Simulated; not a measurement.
Level of theory: DFT PBE, scalar-relativistic, plane waves, PAW. All cells share a 420 eV cutoff and Γ-centred k meshes spaced about 0.3 Å⁻¹ or finer (0.25 for metals, 2π included). No spin polarisation in the final relaxations.

Temperature and zero-point effects are left out. All come from trial cells, and lower structures may exist.

Question: Order these relaxed structures of Ti4AlN3 by energy, lowest first, with the energy over the lowest of them.
A.

```cif
data_structure
_symmetry_space_group_name_H-M 'P6_3/mmc'
_symmetry_Int_Tables_number 194
_cell_length_a 2.9682
_cell_length_b 2.9682
_cell_length_c 23.8955
_cell_angle_alpha 90.000
_cell_angle_beta 90.000
_cell_angle_gamma 120.000
_cell_volume 182.32
loop_
_atom_site_label
_atom_site_type_symbol
_atom_site_symmetry_multiplicity
_atom_site_Wyckoff_symbol
_atom_site_fract_x
_atom_site_fract_y
_atom_site_fract_z
_atom_site_occupancy
Ti1 Ti 4 f 0.66667 0.33333 0.94580 1
Ti2 Ti 4 f 0.33333 0.66667 0.84472 1
Al1 Al 2 c 0.66667 0.33333 0.75000 1
N1 N 4 e 0.00000 0.00000 0.89113 1
N2 N 2 a 0.00000 0.00000 0.00000 1
```

B.

```cif
data_structure
_symmetry_space_group_name_H-M 'P6_3/mmc'
_symmetry_Int_Tables_number 194
_cell_length_a 2.9929
_cell_length_b 2.9929
_cell_length_c 23.4661
_cell_angle_alpha 90.000
_cell_angle_beta 90.000
_cell_angle_gamma 120.000
_cell_volume 182.04
loop_
_atom_site_label
_atom_site_type_symbol
_atom_site_symmetry_multiplicity
_atom_site_Wyckoff_symbol
_atom_site_fract_x
_atom_site_fract_y
_atom_site_fract_z
_atom_site_occupancy
Ti1 Ti 4 e 0.00000 0.00000 0.34581 1
Ti2 Ti 4 f 0.33333 0.66667 0.44617 1
Al1 Al 2 c 0.66667 0.33333 0.75000 1
N1 N 4 f 0.66667 0.33333 0.39449 1
N2 N 2 a 0.00000 0.00000 0.50000 1
```

C.

```cif
data_structure
_symmetry_space_group_name_H-M 'R-3m:H'
_symmetry_Int_Tables_number 166
_cell_length_a 2.9956
_cell_length_b 2.9956
_cell_length_c 35.4201
_cell_angle_alpha 90.000
_cell_angle_beta 90.000
_cell_angle_gamma 120.000
_cell_volume 275.26
loop_
_atom_site_label
_atom_site_type_symbol
_atom_site_symmetry_multiplicity
_atom_site_Wyckoff_symbol
_atom_site_fract_x
_atom_site_fract_y
_atom_site_fract_z
_atom_site_occupancy
Ti1 Ti 6 c 0.00000 0.00000 0.86889 1
Ti2 Ti 6 c 0.66667 0.33333 0.73139 1
Al1 Al 3 a 0.00000 0.00000 0.00000 1
N1 N 6 c 0.33333 0.66667 0.90339 1
N2 N 3 b 0.66667 0.33333 0.83333 1
```

Answer: B (0 meV/atom), C (42 meV/atom), A (79 meV/atom). Forms: B P6_3/mmc; C R-3m; A P6_3/mmc. Counting N atoms around Al and Ti (those within 1.25 times the shortest such distance or 1.15 times the sum of covalent radii; the shortest distance is added where it exceeds 1.18 times the sum of covalent radii; a slash parts the counts of unlike sites): B has Ti 3/6, Al 6 from 3.8 Å; C has Ti 3/6, Al 6 from 3.8 Å; A has Ti 3/6, Al 6 from 3.8 Å.

Cells relaxed within their symmetry can be saddle points. The part of the Crystallography Open Database at hand lists Ti4AlN3 in space group No. 194, among them P6_3/mmc; no cell here was matched to those entries. Some types were kept out of the candidates beforehand, so the set may lack a known form.

Timing: 6 of the runs behind this (inputs of 8 to 16 atoms; 1 unconverged or failed) lasted 1.8 to 4.4 min of wall time each (median 4 min), on one thread of Arm Neoverse V2. Launch command: `dft run input.yaml --threads 1 --pin off --max-ram 2560MiB --backend cpu --events-out ev --progress --plain --runs-dir out`. The hosts were shared with other jobs. The program was a development build.
